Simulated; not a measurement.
The calculation used an electronic-structure code, DFT PBE, scalar-relativistic, plane waves, PAW. Settings: cutoff 420 eV, Γ-centred meshes spaced at most about 0.3 Å⁻¹, and about 0.25 Å⁻¹ or finer for metals (2π included), Gaussian smearing. No spin polarisation.

Temperature and zero-point effects are left out.

Two relaxed structures of Si2C:

1.

```xyz
6
Lattice="-1.9240 2.8828 4.4990 1.9240 -2.8828 4.4990 1.9240 2.8828 -4.4990" Properties=species:S:1:pos:R:3 pbc="T T T"
Si    0.0000    1.7072    2.8958
Si    0.0000    1.7072    6.1022
Si    1.9240    1.1756    1.6032
Si    1.9240    1.1756   -1.6032
C     1.9240    2.1949    0.0000
C     0.0000    0.6879    4.4990
```

2.

```xyz
6
Lattice="3.2381 0.0000 0.0000 -1.6190 2.8043 0.0000 0.0000 0.0000 8.6252" Properties=species:S:1:pos:R:3 pbc="T T T"
Si    0.0000    0.0000    3.1217
Si    0.0000    1.8695    0.6207
Si    0.0000    0.0000    5.5035
Si    1.6190    0.9348    8.0045
C     1.6190    0.9348    6.1004
C     0.0000    1.8695    2.5248
```

Question: Which is lower in energy, and by how much?

Answer: Cell 2 is lower, by 47 meV/atom. Cell 1 has space group Immm (No. 71), 16.6 Å³/atom and a gap of 0.06 eV on its mesh; cell 2 has Si and C ordered on diamond sites, space group P-3m1 (No. 164), 13.1 Å³/atom and no gap. Counting C atoms around Si (those within 1.25 times the shortest such distance or 1.15 times the sum of covalent radii, 1.27 where that leaves under three; a slash parts the counts of unlike sites), cell 1 has Si 1 and cell 2 has Si 1/3. Cell 1 holds Si–Si nets (shortest 2.35 Å) and C–C pairs (shortest 1.38 Å); cell 2 holds Si–Si nets (shortest 2.24 Å). The denser one is the lower, and pressure would at first widen the difference. Even the lower one lies +0.25 eV/atom against the reference forms of the elements (uncorrected), so neither is stable at this level. In cell 1, Si is surrounded by 1 C at 1.90 Å and 3 Si at 2.35–2.38 Å; C is surrounded by 1 C at 1.38 Å and 2 Si at 1.90 Å. In cell 2, Si on its first site has 3 C at 1.96 Å and 1 Si at 2.38 Å; Si on its second site has 1 C at 1.90 Å and 3 Si at 2.24 Å; C has 4 Si at 1.90–1.96 Å. Both come from invented guesses. The lowest form computed isn't among them: it has space group P-6m2 (No. 187), 13.0 Å³/atom and lies 8 meV/atom below the best shown.

Cells relaxed within their symmetry can be saddle points. Some structure types and database cells were kept out of the candidates from the start, so a known form may be missing.
